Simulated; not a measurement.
This guess for YAl2N3 is about to be relaxed.

```
Y Al N
1.0
     3.43322    0.00000    0.00000
    -1.71661    2.97326    0.00000
     0.00000    0.00000    8.40964
Y Al N
1 2 3
Direct
  0.00000 0.00000 0.00000
  0.33333 0.66667 0.66667
  0.66667 0.33333 0.33333
  0.00000 0.00000 0.50000
  0.33333 0.66667 0.16667
  0.66667 0.33333 0.83333
```

Level of theory: DFT PBE, scalar-relativistic, plane waves, PAW. Cutoff 420 eV, Gaussian smearing, Γ-centred meshes. Cell and atoms relax first on a coarse mesh and then on a converged one. In between, the cell is made exact in the group found at 0.06 Å. The steps can't lower the symmetry of their start. No spin polarisation.

A guess keeps its type if space group and coordination stay and the shape of the cell changes little (axis ratios within about 15 %, angles within 6°); the volume may change.

Problem. Does this structure survive the relaxation?

Solution. It keeps its type. The symmetry stays P-3m1 (No. 164). The volume per atom shrinks by 26.4 %, from 14.3 to 10.5 Å³. The shortest distance goes from 2.43 Å (Al–N and Y–N) to 2.11 Å (Al–N). The ratio c/a of the conventional cell changes by a factor of 0.99. Counting neighbours within 15 % of an atom's shortest distance, the start has Al 6, N 6, Y 6 and the end Al 6, N 6, Y 6.

Formation energies are uncorrected and refer to the elements' standard structures at the same level (N₂ as a molecule).

Problem. At what energy does it end?

Solution. −1.114 eV/atom.

The last run used a 12×12×4 mesh (in the run's order of axes) for its 6-atom cell and Gaussian smearing of 0.02 eV. A structure relaxed within its symmetry needn't be a true minimum. Another cell of YAl2N3 relaxed alike, in P6_3mc, lies 76 meV/atom lower, so this cell isn't the stable form at this level.

Wall time of the runs, where recorded: PBE single point (6 atoms), 1.5 s; PBE cell relaxation (3 runs, 6 to 12 atoms), 14 to 73 s each. They ran on one thread of AMD EPYC 7R43 (Zen 3). Launch command: `dft run input.yaml --threads 1 --pin off --max-ram 2560MiB --backend cpu --events-out ev --progress --plain --runs-dir out`. Each time covers all that its run computed. The hosts were shared, so the times are rough. The program was a development build.
